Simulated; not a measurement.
**Is this KHgF2 structure a true minimum?**

The structure comes from a generated guess, relaxed at this level; another structure or a mixture of phases may lie lower.

Method: DFT PBE, scalar-relativistic, plane waves, PAW. Plane waves to 420 eV, a k mesh through Γ of 12×12×8 on the computed 4-atom cell and Gaussian smearing (0.10 eV); no spin polarisation.

The cell below (4 atoms, space group P3m1 (No. 156)) is relaxed within its symmetry.

```cif
data_structure
_symmetry_space_group_name_H-M 'P 1'
_symmetry_Int_Tables_number 1
_cell_length_a 3.7723
_cell_length_b 3.7723
_cell_length_c 6.8465
_cell_angle_alpha 90.000
_cell_angle_beta 90.000
_cell_angle_gamma 120.000
_cell_volume 84.38
loop_
_atom_site_label
_atom_site_type_symbol
_atom_site_fract_x
_atom_site_fract_y
_atom_site_fract_z
_atom_site_occupancy
K1 K 0.00000 0.00000 0.24434 1
Hg1 Hg 0.33333 0.66667 0.70822 1
F1 F 0.33333 0.66667 0.04711 1
F2 F 0.66667 0.33333 0.49845 1
```

For the test a repeat of it with 8 atoms (edges 3.77, 3.77, 13.69 Å) was strained at random (σ = 1.5 % a component), the atoms were moved at random (σ = 0.05 Å), and all was relaxed again on a coarse 6×6×2 mesh (in the run’s order of axes) with 0.20 eV smearing, with no symmetry imposed.

Spin–orbit coupling, which can matter for Hg, is left out. An odd number of electrons in the primitive cell allows no gap without spin; a larger cell or a magnetic state could open one.

Problem. Is the structure stable against such a distortion?

Solution. It returns, within 1 meV/atom of the unmoved cell on that mesh and with the same symmetry when read at 0.1 Å (P1 at 0.01 Å, so small strains and shifts remain). No instability shows in this cell; modes of other wave vectors, which need another repeat, aren't tested.

Wall times, where recorded: PBE single point (8 atoms), 18 s; PBE cell relaxation (2 runs, 4 to 8 atoms), 4.5 to 7 min each. They ran on one thread of Intel Xeon at 2.5 GHz (Skylake/Cascade Lake). Launch command: `dft run input.yaml --threads 1 --pin off --max-ram 2560MiB --backend cpu --events-out ev --progress --plain --runs-dir out`. Each time covers all that its run computed. The hosts were shared with other jobs. The program was a development build.
